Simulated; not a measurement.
## From the elastic tensor of PrCl3 to moduli and sound speeds

Level of theory: DFT PBE, scalar-relativistic, plane waves, PAW, and for the lanthanide a 4f-in-core norm-conserving potential. Cutoff 660 eV, 6×6×6 k-points (Γ-centred), fixed occupations. No spin polarisation.

Space group R32 (No. 155), trigonal, a = 6.608 Å, c = 10.565 Å. Pr is surrounded by 6 Cl at 2.79 Å; around Cl lie 2 Pr at 2.79 Å.

It was reached by relaxing an invented guess, and it needn't be the stable form of this composition.

Relaxed-ion constants (GPa, on the Cartesian axes of the calculation):
```
15.9  2.9  8.0  4.1  0.0  0.0
 2.9 15.9  8.0 -4.1  0.0  0.0
 8.0  8.0 59.9  0.0  0.0  0.0
 4.1 -4.1  0.0 11.4  0.0  0.0
 0.0  0.0  0.0  0.0 11.4  4.1
 0.0  0.0  0.0  0.0  4.1  6.5
```

Density 3.083 g/cm³; 4 atoms in 133.17 Å³.

```json
{
  "Bulk modulus, Voigt / Reuss / Hill": "14.4 / 9.4 / 11.9 GPa",
  "Shear modulus, Voigt / Reuss / Hill": "10.7 / 7.1 / 8.9 GPa",
  "Young's modulus": "21 GPa",
  "Poisson ratio": "0.201",
  "Pugh ratio B/G": "1.34 (under 1.75, the rule of thumb for brittle)",
  "Universal anisotropy index": "3.12",
  "Longitudinal and transverse sound speeds": "2774 and 1698 m/s",
  "Debye temperature from the mean sound speed": "173 K"
}
```

The lanthanide is trivalent by construction, without f bands, f moments or other valences.

Run time: the PBE elastic-constant run behind this (4 atoms in its input) took 28 min of wall time on one thread of Intel Xeon at 2.5 GHz (Skylake/Cascade Lake), with a peak memory of 0.72 GiB. The command was `dft run input.yaml --threads 1 --pin off --max-ram 2560MiB --backend cpu --events-out ev --progress --plain --runs-dir out`. The host was shared, and the program was a development build.
